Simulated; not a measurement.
Antifluorite Li2Se, relaxed with r2SCAN in a plane-wave code. It is cubic, Fm-3m (No. 225); a = 5.987 Å in the conventional setting, 17.88 Å³ an atom. Se is surrounded by 8 Li at 2.59 Å; Li is surrounded by 4 Se at 2.59 Å.

The axes x, y and z are those of this cell:
```yaml
crystal:
  lattice:
    - [0.00000, 2.99352, 2.99352]
    - [2.99352, 0.00000, 2.99352]
    - [2.99352, 2.99352, 0.00000]
  atoms:
    - { symbol: Se, position: [0.00000, 0.00000, 0.00000] }
    - { symbol: Li, position: [0.25000, 0.25000, 0.25000] }
    - { symbol: Li, position: [0.75000, 0.75000, 0.75000] }
```

Unstrained: The PBE gap is indirect, 2.974 eV (Γ to X), below the direct gap of 3.418 eV at Γ. r2SCAN gives an indirect gap of 3.478 eV, from Γ to X; the least direct gap is 4.096 eV at Γ. With HSE06 the valence top lies at Γ and the conduction bottom at X, 3.816 eV higher; the smallest vertical gap, at Γ, is 4.382 eV. Meshes: PBE 8×8×8, r2SCAN 8×8×8, HSE06 6×6×6. Strains are changes of length per length, and xy shears are angles. After each strain the atoms were relaxed again with r2SCAN within the symmetry that the strain leaves, so tilts or polar shifts that break it weren't tested; points keep the names that they have in the unstrained zone. Calculated for a static, non-magnetic cell.

Question: Estimate what uniaxial -2.5 % along x, other directions held does to the gap.

Answer: PBE: the gap goes from 2.974 to 2.834 eV (-0.140 eV); the X points, equivalent before, split by 97 meV, and the conduction bottom lies at those like (0, 1/2, 1/2); with r2SCAN the top three valence levels at Γ, degenerate before, become 1+2 from the top over 83 meV. r2SCAN: the gap goes from 3.478 to 3.336 eV (-0.142 eV); the X points, equivalent before, split by 102 meV, and the conduction bottom lies at those like (0, 1/2, 1/2). HSE06: the gap goes from 3.816 to 3.674 eV (-0.142 eV); the X points, equivalent before, split by 100 meV, and the conduction bottom lies at those like (0, 1/2, 1/2). The r2SCAN energy rises by 2.4 meV an atom.

Question: Estimate what uniaxial -2.0 % along z, other directions held does to the gap.

Answer: PBE: the gap goes from 2.974 to 2.862 eV (-0.112 eV); the X points, equivalent before, split by 77 meV, and the conduction bottom lies at those like (1/2, 1/2, 0); with r2SCAN the top three valence levels at Γ, degenerate before, become 1+2 from the top over 67 meV. r2SCAN: the gap goes from 3.478 to 3.365 eV (-0.113 eV); the X points, equivalent before, split by 81 meV, and the conduction bottom lies at those like (1/2, 1/2, 0). HSE06: the gap goes from 3.816 to 3.702 eV (-0.114 eV); the X points, equivalent before, split by 79 meV, and the conduction bottom lies at those like (1/2, 1/2, 0). The r2SCAN energy rises by 1.5 meV an atom.

Question: One strain changed the r2SCAN stress by xx +0.82, yy +0.82, zz 0.00 GPa (compression positive) and the gap by -0.049 eV (PBE), -0.049 eV (r2SCAN), -0.050 eV (HSE06). Which kind of strain was it, and roughly how large?

Answer: Epitaxial -1.0 % in the xy plane, free normal strain +0.50 %. The pattern of the stress gives the kind; the size needs the stiffness, so it is an estimate.

Question: One strain changed the r2SCAN stress by xx +7.30, yy +7.30, zz +7.30 GPa (compression positive) and the gap by -0.163 eV (PBE), -0.152 eV (r2SCAN), -0.160 eV (HSE06). Which kind of strain was it, and roughly how large?

Answer: Isotropic -5.0 % on every length. The pattern of the stress gives the kind; the size needs the stiffness, so it is an estimate.

Question: Estimate what xy shear, engineering strain (angle) +2.0 % does to the gap.

Answer: PBE: the gap goes from 2.974 to 2.931 eV (-0.043 eV); with r2SCAN the top three valence levels at Γ, degenerate before, become 1+1+1 from the top over 81 meV. r2SCAN: the gap goes from 3.478 to 3.434 eV (-0.044 eV). HSE06: the gap goes from 3.816 to 3.773 eV (-0.043 eV). The r2SCAN energy rises by 0.7 meV an atom.

The runs are scalar-relativistic, without spin-orbit coupling.

The meshes of the hybrids are coarse, so their gaps aren't converged to the digits shown.

The splittings at Γ are without spin-orbit coupling, which regroups them where it is of like size or larger.

Wall times with 3 atoms in the input: PBE single point (6 runs), 1.1 to 2.7 s each; r2SCAN single point (6 runs), 2.1 to 7.2 s each; HSE06 single point (6 runs), 61 to 86 s each. They ran on 2 threads of Arm Neoverse V1. Launch command: `dft run input.yaml --threads 2 --pin off --max-ram 2211MiB --backend cpu --events-out ev --progress --plain --runs-dir out`. Each time covers all that its run computed. The hosts were shared, so the times are rough. The program was a development build.
